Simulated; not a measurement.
**Structure search for AlInAsP₃**

Theory: DFT PBE, scalar-relativistic, plane waves, PAW. All cells share a 420 eV cutoff and Γ-centred k meshes spaced at most about 0.3 Å⁻¹ (about 0.25 or finer for metals, 2π included). No spin polarisation.

The zero of energy is the elements' standard structures at the same level; no fitted shifts are applied. The references include black phosphorus.

Temperature and zero-point effects are left out. Only the structures computed here compete, so a lower one can exist. The reference forms of As and P are held partly by dispersion forces, which this level lacks.

Invented guesses were relaxed alike, and ends that match in structure were merged. ΔE counts from the first row. Coordination counts P atoms around Al, As and In (those within 1.25 times the shortest such distance or 1.15 times the sum of covalent radii, 1.27 where that leaves under three; a plus sign parts nearer from farther groups; the shortest distance is added where it exceeds 1.18 times the sum of covalent radii). The ends were matched against large subsets of the Crystallography Open Database and the Materials Project, so a missing match doesn't prove that a structure is unreported.

| # | reached from | type and space group | atoms | Å³/atom | coordination | ΔE (meV/atom) | gap on mesh (eV) | in databases |
| --- | --- | --- | --- | --- | --- | --- | --- | --- |
| 1 | random cell | P4mm (No. 99) | 6 | 19.9 | Al 1, In 1 from 3.4 Å, As 4 | 0 | 0.00 | no match |
| 2 | LaAlCuNi3 type (P-6m2) | P-6m2 (No. 187) | 6 | 20.2 | Al 6 from 2.9 Å, In 6 from 3.1 Å, As 12 from 3.7 Å | 153 | 0.00 | no match |
| 3 | LaAlCuNi3 type (P-6m2) | P-6m2 (No. 187) | 6 | 22.3 | Al 12 from 3.8 Å, In 6 from 3.2 Å, As 6 from 2.9 Å | 256 | 0.00 | no match |
| 4 | YSiBRh3 type (P-6m2) | P-6m2 (No. 187) | 6 | 22.4 | Al 12 from 3.7 Å, In 6, As 6 | 471 | 0.00 | no match |
| 5 | random cell | P4/mmm (No. 123) | 6 | 23.5 | Al 8 from 3.8 Å, In 2, As 4 from 2.7 Å | 630 | 0.00 | no match |
| 6 | random cell | P-6m2 (No. 187) | 6 | 24.1 | Al 6+6 from 3.7 Å, In 8 from 3.5 Å, As 2 | 684 | 0.00 | no match |

The lowest: Space group P4mm (No. 99), tetragonal, a = 3.426 Å, c = 10.180 Å. Al is surrounded by 1 P at 2.42 Å and 4 In at 3.00 Å; In has 4 Al at 3.00 Å, 1 P at 3.37 Å, 4 In at 3.43 Å and 4 As at 3.54 Å; around P on its first site lie 1 Al at 2.42 Å and 4 P at 2.45 Å; P on its second site is surrounded by 1 P at 2.26 Å and 4 P at 2.45 Å; As is surrounded by 4 P at 2.55 Å, 1 P at 3.40 Å, 4 As at 3.43 Å and 4 In at 3.54 Å; 1 more site not described. Its energy over the elements is +0.19 eV/atom. It can't be a ground state, since the elements alone are lower. An observed structure of this formula, if there is one, may be missing.

```cif
data_structure
_symmetry_space_group_name_H-M 'P4mm'
_symmetry_Int_Tables_number 99
_cell_length_a 3.4264
_cell_length_b 3.4264
_cell_length_c 10.1799
_cell_angle_alpha 90.000
_cell_angle_beta 90.000
_cell_angle_gamma 90.000
_cell_volume 119.51
loop_
_atom_site_label
_atom_site_type_symbol
_atom_site_symmetry_multiplicity
_atom_site_Wyckoff_symbol
_atom_site_fract_x
_atom_site_fract_y
_atom_site_fract_z
_atom_site_occupancy
Al1 Al 1 a 0.00000 0.00000 0.77080 1
In1 In 1 b 0.50000 0.50000 0.59644 1
P1 P 1 a 0.00000 0.00000 0.00875 1
P2 P 1 b 0.50000 0.50000 0.04405 1
P3 P 1 b 0.50000 0.50000 0.26581 1
As1 As 1 a 0.00000 0.00000 0.34317 1
```

The second: Space group P-6m2 (No. 187), hexagonal, a = 5.194 Å, c = 5.196 Å. Around Al lie 6 P at 2.89 Å, 3 As at 3.00 Å and 3 In at 3.00 Å; In has 3 As at 3.00 Å, 3 Al at 3.00 Å and 6 P at 3.12 Å; around P lie 2 P at 2.19 Å, 2 Al at 2.89 Å, 2 P at 3.00 Å and 2 In at 3.12 Å; As is surrounded by 3 In at 3.00 Å and 3 Al at 3.00 Å. The shortest distance is 2.26 Å (P–P) in the first and 2.19 Å (P–P) in the second. The first holds P–P nets (shortest 2.26 Å); the second holds P–P units of three or more atoms (shortest 2.19 Å). Cells relaxed within their symmetry can be saddle points. Some types were kept out of the candidates beforehand, so the set may lack a known form.
